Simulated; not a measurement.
Rb₃Sb built on the BiF3 prototype, relaxed with r2SCAN, was run in a plane-wave code under altered settings. All numbers are computed, without spin polarisation but where a row says otherwise.

```
CELL_PARAMETERS angstrom
0.00000 4.41816 4.41816
4.41816 0.00000 4.41816
4.41816 4.41816 0.00000
ATOMIC_POSITIONS crystal
Rb 0.25000 0.25000 0.25000
Rb 0.75000 0.75000 0.75000
Rb 0.50000 0.50000 0.50000
Sb 0.00000 0.00000 0.00000
```

The base run's other keys:
```yaml
kpoints:
  mp_grid: { grid: [2, 2, 2] }
hamiltonian:
  xc: hse06
scf:
  occupations: { method: fixed }
  n_extra_bands: 5
```

It takes 13 iterations with 3383 plane waves at 420 eV and 3 k points, and leaves a mean stress of +0.10 GPa. The gap over this mesh is 1.107 eV. It ran on 4 threads of Arm Neoverse N1 (shared host).

Outcomes, with energy and stress as changes against the base:

| setting | outcome | ΔF (meV/atom) | Δ mean stress (GPa) | gap on the mesh (eV) | iterations | wall time |
| --- | --- | --- | --- | --- | --- | --- |
| PBE hybrid, exx coeff 0.4, unscreened | converged | – | -0.2 | 2.619 | 16 | 12 s |
| PBE hybrid, exx coeff 0.2, omega 0.3 1/Å | converged | – | +0.1 | 0.835 | 12 | 11 s |
| basis.ecutwfc: 200 | converged, warned | +2773 | 0.0 | 1.015 | 15 | 5 s |

A dash marks a value that wasn't obtained or can't be compared. Stress is positive in compression. The base took 12 s. The base's mesh is coarse for a hybrid, so its own values aren't converged.

- PBE hybrid, exx coeff 0.4, unscreened. That is 40 % exact exchange, at all ranges, against HSE06's 25 % screened at 0.208 1/Å. The mean stress moves by -0.2 GPa and the gap on the mesh by +1.512 eV (to 2.619). Totals of different functionals aren't comparable.
- PBE hybrid, exx coeff 0.2, omega 0.3 1/Å. That is 20 % exact exchange, screened with ω = 0.3 1/Å, against HSE06's 25 % screened at 0.208 1/Å. The mean stress moves by +0.1 GPa and the gap on the mesh by -0.272 eV (to 0.835). Totals of different functionals aren't comparable.
- basis.ecutwfc: 200. 1067 plane waves in place of 3383. The free energy moves by +2773 meV an atom, the mean stress by 0.0 GPa and the gap on the mesh by -0.092 eV (to 1.015). The basis is too small: these are errors of the cutoff. Warned: cutoff below recommended.

Spin-orbit coupling is left out, which matters wherever the heavy atoms make up the band edges.

The program warns that its thresholds are loose for a hybrid's stress.

The meshes of the hybrids are coarse, so their gaps aren't converged to the digits shown.
